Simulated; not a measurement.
An input:

```yaml
crystal:
  lattice:
    - [2.8248220377, 0.0, 0.0]
    - [-1.4124110189, 2.4463676458, 0.0]
    - [0.0, 0.0, 5.0399502807]
  atoms:
    - { symbol: W, position: [0.3333333333, 0.6666666667, 0.25] }
    - { symbol: W, position: [0.6666666667, 0.3333333333, 0.75] }
hamiltonian:
  xc: rpbe
  pseudopotentials:
    kind: paw
    paw:
      W: "pseudopotentials/W.paw"
basis:
  ecutwfc: 420
  fft_grid_basis: typed
kpoints:
  mp_grid: { grid: [15, 15, 7], shift: [0, 0, 0] }
magnetization:
  spin_polarized: false
scf:
  occupations: { method: fermi_dirac, width: 0.1 }
  lower_state_search: "off"
output:
  stress: true
```

Terminal output

```
Engine: dft, aarch64-unknown-linux-gnu
Pseudopotentials: kind: paw
Pseudopotential: W, paw, valence charge 14, recommended cutoff 420 eV (normal) 
Functional definition: RPBE
  parameter kappa = 0.804
  parameter beta = 0.06672455060314922
  exchange = rpbe_x(kappa = kappa, mu = beta*pi^2/3)
  correlation = pbe_c(beta = beta)
Crystal: 2 atoms, lattice volume = 34.829 Å³
Basis set: ecut = 420 eV, 677 PW (Γ)
Bands: 18, of which v1, the nominal top of the filled ones, is band 14 counted from 1 (13 counted from 0)
Symmetry: 24 space group operations
Space group: P63/mmc (ITA 194), of the structure as read, at distance tolerance 3.3e-5 Å
k-points: 108 of 1575
Non-local potential: W, projectors of the file, l = 0: 3, l = 1: 2, l = 2: 2, l = 3: 1
PAW form: soft (Blöchl's): semilocal exchange-correlation on the pseudo side does not see the compensation charge
PAW frozen core: W, regenerated for the run's functional, and the local potential with it (the file was generated under x = pbe(κ = 0.804, μ = 0.2195149727645171), c = pbe(β = 0.06672455060314922))
PAW one-centre angular grid: W, 590 points (default); XC on 64 Gauss nodes
Initial density: superposition of atomic densities (neutral atoms: chi_scale 0, normalization atom), corrected by the library's trained network
Initial wavefunctions: pseudopotential atomic-orbital guess
Functional: x = rpbe, c = pbe(β = 0.06672455060314922)
SCF iter   1: F=—  HF=-20794.106939 eV  |F-HF|=—  |Δ(HF+E_count)|=         —  Δρ=6.13e-3  dr2=9.41e-3  ethr=1.77e-3  ⟨swp⟩=5.0  Hψ=8037  notcnv=0
SCF iter   2: F=—  HF=-20794.106837 eV  |F-HF|=—  |Δ(HF+E_count)|=   1.02e-4  Δρ=3.90e-3  dr2=4.17e-3  ethr=3.36e-5  ⟨swp⟩=1.6  Hψ=3119  notcnv=0
SCF iter   3: F=—  HF=-20794.106182 eV  |F-HF|=—  |Δ(HF+E_count)|=   6.55e-4  Δρ=5.09e-4  dr2=4.90e-5  ethr=1.49e-5  ⟨swp⟩=2.0  Hψ=2608  notcnv=0
SCF iter   4: F=—  HF=-20794.106178 eV  |F-HF|=—  |Δ(HF+E_count)|=   3.97e-6  Δρ=1.27e-4  dr2=5.37e-6  ethr=1.75e-7  ⟨swp⟩=2.0  Hψ=3280  notcnv=0
SCF iter   5: F=—  HF=-20794.106177 eV  |F-HF|=—  |Δ(HF+E_count)|=   1.14e-6  Δρ=3.35e-5  dr2=2.25e-7  ethr=1.92e-8  ⟨swp⟩=2.5  Hψ=2598  notcnv=0
SCF iter   6: F=-20794.106177 eV  HF=-20794.106177 eV  |F-HF|=8.00e-11  |Δ(HF+E_count)|=   3.81e-8  Δρ=3.68e-6  dr2=3.21e-9  ethr=3.57e-10  ⟨swp⟩=4.4  Hψ=6292  notcnv=0
SCF 1 converged in 6 iterations: F = -20794.106177 eV  dr2 = 3.21e-9
SCF converged after 6 iterations
Free energy (F): -20794.106177 eV
Harris-Foulkes:  -20794.106177 eV  (|F-HF|=8.00e-11)
Internal energy: -20794.032628 eV  (E = F + TS)
E sigma→0 (E₀):  -20794.069403 eV
Entropy (-TS):   -0.073549 eV (-36.774 meV/atom)
Fermi energy:    20.057817 eV
--- Per-component energies (eV) ---
  E_band       = -221.268399
  E_kinetic    = 893.495929
  E_local      = -1336.492547  (includes V_loc(G=0)·N_el)
  E_nonlocal   = -0.538818
  E_hartree    = 471.861583
  E_xc         = -531.873606
  E_vxc        = -473.760550  (∫ρ·V_xc dr)
  E_paw        = -17149.346851  (= ΣΔE_a)
  E_vpaw       = -247.694122  (= ΣTr[D̂ρ^β])
  E_aug_tail   = -0.000124  (compensation charges beyond the density's cutoff)
  E_ewald      = -3141.103045
  E_core_change = -0.035149  (= ΣΔE_core)
  E_smearing   = -0.073549  (= −TS)
  E_closure    = 0.000000  (closes the sum)
  Σ components = -20794.106177   (vs F -20794.106177, Δ=0.00e0)
--- Stress (GPa, compression-positive) ---
      -10.351312      -0.000000       0.000000
        0.000000     -10.351312      -0.000000
        0.000000      -0.000000      -8.612534
  P = ⅓ Tr σ = -9.7717 GPa (-97.717 kbar)
```

The RPBE equation of state behind this (2 atoms in its input) took 1.5 s (wall time) on 2 threads (processor not recorded). The program was a development build.
